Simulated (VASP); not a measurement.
# Sn: density of states at the Fermi level

Sn, Fd-3m (no. 227), 2 atoms in the cell. PBE, density of states on a second, denser mesh; PAW potentials Sn_d (PBE set).

## Input

INCAR:
```
SYSTEM = Sn
ALGO = Normal ; EDIFF = 1E-6
ENCUT = 700 ; GGA = PE
ISMEAR = -5 ; KPAR = 2
KSPACING_OPT = 0.065 ; LASPH = .TRUE.
LCHARG = .FALSE. ; LREAL = .FALSE.
LWAVE = .FALSE. ; NBANDS = 23
NEDOS = 3001 ; NELM = 120
PREC = Accurate ; SIGMA = 0.05
```

KPOINTS:
```
Automatic mesh
0
Gamma
  9 9 9
  0 0 0
```

POSCAR:
```
Sn
1.0
    0.0000000000      3.2333428000      3.2333428000
    3.2333428000      0.0000000000      3.2333428000
    3.2333428000      3.2333428000      0.0000000000
Sn
2
Direct
    0.7500000000      0.7500000000      0.7500000000
    0.5000000000      0.5000000000      0.5000000000
```

Commands:
```
cat potpaw_PBE.64/Sn_d/POTCAR > POTCAR
mpirun -np 2 vasp_std > vasp.out
```

## Result

- States at the Fermi level (1/eV/atom): 0.021
- Electronic specific heat, bare bands (mJ/mol-atom K²): 0.05
- Fermi level on the dense mesh (eV): 5.815
- k points of the second mesh: 511

VASP 6.6.1 took 254 s on 2 cores (Intel Xeon 6975P-C (Granite Rapids)), a shared host.
